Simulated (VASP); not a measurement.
Ta2Be:

```
CELL_PARAMETERS angstrom
0.00000 3.63601 3.63601
3.63601 0.00000 3.63601
3.63601 3.63601 0.00000
ATOMIC_POSITIONS crystal
Ta 0.75000 0.75000 0.75000
Ta 0.00000 0.00000 0.00000
Be 0.25000 0.25000 0.25000
```

The cell was built by a generator and needn't be a form met in nature.

- Program: VASP 6.6.1
- Task: relaxation of cell and atoms
- Functional: PBE
- Potentials or basis: VASP PAW PBE potentials, release 64 (Ta_pv, Be)
- Cutoff: 600 eV
- k mesh: 6 × 6 × 6
- Occupations: methfessel-paxton, width 0.1 eV
- Spin: no spin polarisation

At the start: pressure -20.6 GPa; volume 32.05 Å³/atom.

Question: Where does the relaxation end?

Answer: Over 3 steps the energy falls by 1237.4 meV/atom and the volume is 19.27 Å³/atom (-39.9 %); space group F-43m (No. 216, to 0.05 Å).

The path:
| step | energy change (eV) | largest force (eV/Å) | pressure (GPa) | volume (Å³) |
| --- | --- | --- | --- | --- |
| 1 | 0.0000 | 0.0000 | -20.58 | 96.14 |
| 2 | -3.2158 | 0.0000 | 21.65 | 49.49 |
| 3 | -3.7122 | 0.0000 | 0.03 | 57.82 |

Final structure:
```yaml
crystal:
  lattice:
    - [0.00000, 3.06911, 3.06911]
    - [3.06911, 0.00000, 3.06911]
    - [3.06911, 3.06911, 0.00000]
  atoms:
    - { symbol: Ta, position: [0.75000, 0.75000, 0.75000] }
    - { symbol: Ta, position: [0.00000, 0.00000, 0.00000] }
    - { symbol: Be, position: [0.25000, 0.25000, 0.25000] }
```

Caveat: the volume moved by over 15 % at a fixed basis, so the end points are rough.

The PBE cell relaxation behind this (3 atoms in its input) needed 86 s (wall time) on one MPI rank of AMD EPYC 7R13 (Zen 3). Command: `mpirun -np 1 vasp_std > vasp.out`. The host was shared, so the time is rough.
